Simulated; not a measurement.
Computed with an electronic-structure code, DFT PBE, scalar-relativistic, plane waves, PAW. Settings: cutoff 420 eV, Γ-centred meshes spaced at most about 0.3 Å⁻¹, and about 0.25 Å⁻¹ or finer for metals (2π included), Gaussian smearing. Collinear spin in cells that started with moments and kept them past the coarse steps, no spin elsewhere.

Temperature and zero-point effects are left out. All come from trial cells, and lower structures may exist.

Question: These unrelaxed guesses for TiSiTe₃ are each relaxed within their symmetry. Order them by the energy at which they end, lowest first.
A.

Space group P-6m2 (No. 187). a = 4.881 Å, b = 4.881 Å, c = 5.858 Å, α = 90.00°, β = 90.00°, γ = 120.00°
```tsv
atom	site	symmetry	x	y	z
Ti	1a	-6m2	0.0000	0.0000	0.0000
Si	1f	-6m2	0.6667	0.3333	0.5000
Te	2h	3m.	0.3333	0.6667	0.2489
Te	1e	-6m2	0.6667	0.3333	0.0000
```

B.

Space group Pm-3m (No. 221). a = 5.088 Å, b = 5.088 Å, c = 5.088 Å, α = 90.00°, β = 90.00°, γ = 90.00°
```csv
atom,site,symmetry,x,y,z
Ti,1b,m-3m,0.5000,0.5000,0.5000
Si,1a,m-3m,0.0000,0.0000,0.0000
Te,3c,4/mm.m,0.0000,0.5000,0.5000
```

C.

Space group P-6m2 (No. 187). a = 5.389 Å, b = 5.389 Å, c = 5.474 Å, α = 90.00°, β = 90.00°, γ = 120.00°
```json
{"atom": "Ti", "site": "1b", "symmetry": "-6m2", "x": "0.0000", "y": "0.0000", "z": "0.5000"}
{"atom": "Si", "site": "1c", "symmetry": "-6m2", "x": "0.3333", "y": "0.6667", "z": "0.0000"}
{"atom": "Te", "site": "1e", "symmetry": "-6m2", "x": "0.6667", "y": "0.3333", "z": "0.0000"}
{"atom": "Te", "site": "1d", "symmetry": "-6m2", "x": "0.3333", "y": "0.6667", "z": "0.5000"}
{"atom": "Te", "site": "1f", "symmetry": "-6m2", "x": "0.6667", "y": "0.3333", "z": "0.5000"}
```

D.

Space group P6_3/mmc (No. 194). a = 6.837 Å, b = 6.837 Å, c = 5.776 Å, α = 90.00°, β = 90.00°, γ = 120.00°
```json
{"atom": "Ti", "site": "2a", "symmetry": "-3m.", "x": "0.0000", "y": "0.0000", "z": "0.0000"}
{"atom": "Si", "site": "2d", "symmetry": "-6m2", "x": "0.3333", "y": "0.6667", "z": "0.7500"}
{"atom": "Te", "site": "6h", "symmetry": "mm2", "x": "0.1495", "y": "0.2990", "z": "0.2500"}
```

Answer: D (ends in P6_3/mmc, 0 meV/atom), A (ends in P-6m2, 78 meV/atom), B (ends in Pm-3m, 189 meV/atom), C (ends in P-6m2, 225 meV/atom). Even the lowest end lies +0.16 eV/atom against the elements.

These runs have no spin–orbit coupling, which can matter for Te. Si stands nearly free of neighbours here, and without spin polarisation the energy of such atoms comes out too high. The magnetic state reached may not be the lowest. Cells relaxed within their symmetry can be saddle points. Some candidate types were left out of the draw beforehand, so a known form may be missing.

Time and hardware: 4 of the runs behind this (PBE cell relaxation; inputs of 5 to 10 atoms) took 74 s to 17 min of wall time each, on one thread of Intel Xeon at 2.5 GHz (Skylake/Cascade Lake). Launch command: `dft run input.yaml --threads 1 --pin off --max-ram 2560MiB --backend cpu --events-out ev --progress --plain --runs-dir out`. The hosts were shared, so the times are rough. The program was a development build.
